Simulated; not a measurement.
# Ga3W: from a trial structure to a relaxed crystal

Computed with DFT PBE, scalar-relativistic, plane waves, PAW. Cutoff 420 eV, Γ-centred k mesh, Gaussian smearing, no spin polarisation in the final step.

Ga3W was placed on the A15 structure type (Pm-3n, No. 223), with W in place of Si, Ga in place of Cr, at a guessed volume.

```
CELL_PARAMETERS angstrom
5.22293 0.00000 0.00000
0.00000 5.22293 0.00000
0.00000 0.00000 5.22293
ATOMIC_POSITIONS crystal
Ga 0.00000 0.50000 0.25000
Ga 0.00000 0.50000 0.75000
Ga 0.25000 0.00000 0.50000
Ga 0.75000 0.00000 0.50000
Ga 0.50000 0.75000 0.00000
Ga 0.50000 0.25000 0.00000
W 0.00000 0.00000 0.00000
W 0.50000 0.50000 0.50000
```

Steps on the 4×4×4 mesh (8 atoms). 5 of 5 steps are shown, and the free energy counts from the last. Trial steps that were taken back and renewals of the plane-wave basis can be among the rows.

```
step  ΔF (meV/atom) V (Å³/atom) P (GPa)
   1           54.4        17.81    -9.72
   2           18.4        15.33     7.69
   3            0.0        16.33    -1.21
   4           -0.6        16.18    -0.04
   5            0.0        16.18    -0.04
```

A final relaxation ran on a 8×8×8 mesh. The relaxed crystal, Pm-3n (No. 223):

```cif
data_structure
_symmetry_space_group_name_H-M 'Pm-3n'
_symmetry_Int_Tables_number 223
_cell_length_a 5.0516
_cell_length_b 5.0516
_cell_length_c 5.0516
_cell_angle_alpha 90.000
_cell_angle_beta 90.000
_cell_angle_gamma 90.000
_cell_volume 128.91
loop_
_atom_site_label
_atom_site_type_symbol
_atom_site_symmetry_multiplicity
_atom_site_Wyckoff_symbol
_atom_site_fract_x
_atom_site_fract_y
_atom_site_fract_z
_atom_site_occupancy
Ga1 Ga 6 c 0.00000 0.50000 0.25000 1
W1 W 2 a 0.00000 0.00000 0.00000 1
```

```
Volume per atom          : 16.11 Å³
Density                  : 10.13 g/cm³
Energy over the elements : 0.33 eV/atom
Gap on the 8×8×8 mesh    : 0 eV (a metal)
```

Formation energies are uncorrected and refer to the elements' standard structures at the same level.

The final run used a 8×8×8 mesh on its 8-atom cell and 0.10 eV smearing. The k mesh leaves about 4 meV/atom of noise in metals. Spin–orbit coupling is left out.

Symmetry constrained the relaxation, so the result can be a saddle point.

Cost: 3 runs of about 1.1 core-minutes in all, on Intel Xeon 6975P-C (Granite Rapids) (shared hosts).